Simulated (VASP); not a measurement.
A run of VASP 6.6.1:

Contents of INCAR:

```
PREC     = Accurate       # precision mode
ENCUT    = 520            # plane-wave cutoff, eV
EDIFF    = 1E-6           # SCF threshold, eV
ISMEAR   = 0              # smearing method
SIGMA    = 0.1            # smearing width, eV
LREAL    = F              # projectors in reciprocal space
LASPH    = T              # aspherical terms in the spheres
NELM     = 100            # most SCF steps
ALGO     = Fast           # electronic algorithm
ISIF     = 2              # what is computed and relaxed
LWAVE    = F              # write WAVECAR
LCHARG   = T              # write CHGCAR
GGA      = PE             # functional
LELF     = T              # ELF
LVHAR    = T            
NBANDS   = 27             # bands
```

File KPOINTS:

```
Automatic mesh
0
Gamma
  6 6 6
```

POSCAR

```
HfSi2
1.0
    5.9226589676      0.0000000000      0.0000000000
    0.0000000000      5.9226589676      0.0000000000
    0.0000000000      0.0000000000      5.9226589676
Hf Si
2 4
Direct
    0.0000000000      0.0000000000      0.0000000000
    0.5000000000      0.5000000000      0.5000000000
    0.2500000000      0.2500000000      0.2500000000
    0.2500000000      0.7500000000      0.7500000000
    0.7500000000      0.7500000000      0.2500000000
    0.7500000000      0.2500000000      0.7500000000
```

Potentials or basis: VASP PAW PBE potentials, release 64 (Hf_pv, Si).

The run is started by

```console
$ cat potpaw_PBE.64/Hf_pv/POTCAR potpaw_PBE.64/Si/POTCAR > POTCAR
$ mpirun -np 1 vasp_std > vasp.out
```

Hardware: 1 thread of AMD EPYC 9R45 (Zen 5), on a shared host.

Task: How long does it take, and how much memory?

Result: It took 83 s on 1 thread of AMD EPYC 9R45 (Zen 5) (shared host), peak memory 0.35 GiB. Counts: scf iterations 15, k points 20.
